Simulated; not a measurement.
# ScAs in the CsCl-type structure, explained

The computed numbers are results of PBE, scalar-relativistic (no spin polarisation) in a plane-wave PAW code at 420 eV, 10×10×10 k-mesh, Gaussian smearing of 0.05 eV. The datasets are the program's generated set soft_2.

This is a trial structure; measured cells of the compound in the Crystallography Open Database are in space group Fm-3m (rock salt).

The relaxed structure (symmetry read at 0.01 Å). The structure is cubic, space group Pm-3m (No. 221). Conventional cell: a = 3.390 Å, b = 3.390 Å, c = 3.390 Å, α = 90.00°, β = 90.00°, γ = 90.00°. Sc (site symmetry m-3m) has 8 As at 2.94 Å as nearest neighbours. As (site symmetry m-3m) has 8 Sc at 2.94 Å as nearest neighbours. (Neighbours are counted to 15 % beyond the shortest distance.)

Q: Should it be a metal or an insulator?

A: Formal charges Sc³⁺, As³⁻ balance and leave closed shells on every ion, yet the run finds no gap: the anions' valence bands overlap the cations' empty bands by 0.6 eV on the mesh. A better functional would shrink the overlap, but with one this large it would likely leave a semimetal or metal.

Q: How ionic is it?

A: Bader charges against formal ones: Sc +1.46 (+3), As −1.46 (−3). The cations give up 49 % of the formal charge; Bader charges stay under formal ones because the anions' density reaches into the cations' basins, the more so the higher the formal charge and the softer the anion.

Q: How stiff is it, in energy terms?

A: B0·V0 = 86.2 GPa × 19.47 Å³ = 10.47 eV/atom sets the scale: near the minimum ΔE ≈ ½ B0 V0 x², with x = V/V0 − 1, and a pressure of 0.9 GPa squeezes the volume by about 1 %. At the ends of the curve: x = −5.4 % predicts 15.5 meV/atom and the run gives 17.1; x = +10.1 % predicts 53.1 meV/atom and the run gives 44.9. Compression costs more and expansion less than the parabola says, since the crystal stiffens as it shrinks; B0′ measures that.

All results together:

| Item | Value |
| --- | --- |
| Volume | 19.48 Å³/atom |
| Band gap | zero (metallic) |
| Density of states at the Fermi level | 0.48 states/(eV·atom) |
| Bader charges | Sc 1.46; As -1.46 e |
| Formation energy from the elements (0 K, uncorrected) | -0.89 eV/atom |
| Bulk modulus (Birch–Murnaghan) | 86 GPa |
| Pressure derivative B0′ | 4.2 |

Time and hardware: 8 of the runs behind this (PBE single point; inputs of 2 atoms) took 0.93 to 7.1 s of wall time each (median 1 s), on 2 threads of Arm Neoverse V2. Launch command: `dft run input.yaml --threads 2 --pin off --max-ram 2662MiB --backend cpu --events-out ev --progress --plain --runs-dir out`. The hosts were shared, and the program was a development build.
